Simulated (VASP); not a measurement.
# PF₃: constrained RPA: interaction by choice of target states

PF₃, molecule in box, 4 atoms in the cell. PBE, constrained RPA for the effective Coulomb interaction; PAW potentials F_GW, P_GW (PBE set).

Empty bands asked for: 150; Cutoff of the response function (eV): 100.

## Input

INCAR.step1:
```
SYSTEM = PF3
ENCUT = 420
PREC = Accurate
ISMEAR = -1
SIGMA = 0.02
LASPH = .True.
EDIFF = 1E-7
GGA = PE
ALGO = Normal
NELM = 150
LWAVE = .True.
LCHARG = .False.
```

INCAR.step2, as INCAR.step1 but for:
```
- ALGO = Normal
- NELM = 150
+ ALGO = Exact
+ NELM = 1
+ NBANDS = 163
+ LOPTICS = .True.
```

INCAR.step3:
```
SYSTEM = PF3
ENCUT = 420
PREC = Accurate
ISMEAR = -1
SIGMA = 0.02
LASPH = .True.
GGA = PE
ALGO = CRPA
NBANDS = 164
ENCUTGW = 100
PRECFOCK = Fast
LOCALIZED_BASIS = BLOCH
LWAVE = .False.
LCHARG = .False.
NCRPA_BANDS = 13
NTARGET_STATES = 13
```

INCAR.step4, as INCAR.step3 but for:
```
- NCRPA_BANDS = 13
- NTARGET_STATES = 13
+ NCRPA_BANDS = 13 14
+ NTARGET_STATES = 13 14
```

INCAR.step5 to INCAR.step6 change the same tags again: NCRPA_BANDS = 12 13 14 15, 10 11 12 13 14 15 16; NTARGET_STATES = 12 13 14 15, 10 11 12 13 14 15 16.

INCAR.step7, as INCAR.step6 but for:
```
- NCRPA_BANDS = 10 11 12 13 14 15 16
- NTARGET_STATES = 10 11 12 13 14 15 16
+ NTARGET_STATES = 13 14
```

KPOINTS:
```
k-points
0
Gamma
  1 1 1
```

POSCAR:
```
PF3
1.0
    7.4000000000      0.0000000000      0.0000000000
    0.0000000000      7.2400000000      0.0000000000
    0.0000000000      0.0000000000      7.1000000000
F P
3 1
Direct
    0.6281283800      0.3843163000      0.6129929600
    0.3718716200      0.3797168500      0.4142042300
    0.5863175700      0.6202831500      0.3870070400
    0.4751689200      0.5193715500      0.5450774600
```

Commands (each step's output is kept before the next begins):
```
cat potpaw_PBE.64/F_GW/POTCAR potpaw_PBE.64/P_GW/POTCAR > POTCAR
cp INCAR.step1 INCAR
mpirun -np 4 vasp_std > vasp.out
cp INCAR.step2 INCAR
mpirun -np 4 vasp_std > vasp.out
cp INCAR.step3 INCAR
mpirun -np 4 vasp_std > vasp.out
rm WFULL*.tmp
cp INCAR.step4 INCAR
mpirun -np 4 vasp_std > vasp.out
rm WFULL*.tmp
cp INCAR.step5 INCAR
mpirun -np 4 vasp_std > vasp.out
rm WFULL*.tmp
cp INCAR.step6 INCAR
mpirun -np 4 vasp_std > vasp.out
rm WFULL*.tmp
cp INCAR.step7 INCAR
mpirun -np 4 vasp_std > vasp.out
```

## Result

- Smallest screened Coulomb mean in the table (eV): 7.91
- Largest (eV): 9.04

Interaction by choice of target states:

| Target states | Number of target states | Screened Coulomb mean (eV) | Screened exchange between states (eV) | Bare exchange between states (eV) |
|---|---|---|---|---|
| HOMO | 1 | 9.04 | - | - |
| HOMO and LUMO | 2 | 8.30 | 0.94 | 1.47 |
| HOMO-1 to LUMO+1 | 4 | 7.91 | 0.49 | 0.75 |
| full screening, integrals of HOMO and LUMO | 2 | 8.25 | 0.64 | 1.47 |

Limits: the cutoff lies under the usual one of these potentials, so the numbers hold a basis-set error; the molecule sits in a small periodic box, whose images bear on all the integrals, and no larger one was tried; the means run over equal and unlike pairs of target states, whose integrals can move in opposite directions.

VASP 6.6.1 took 707 s on 4 cores (Intel Xeon 6975P-C (Granite Rapids)), a shared host.
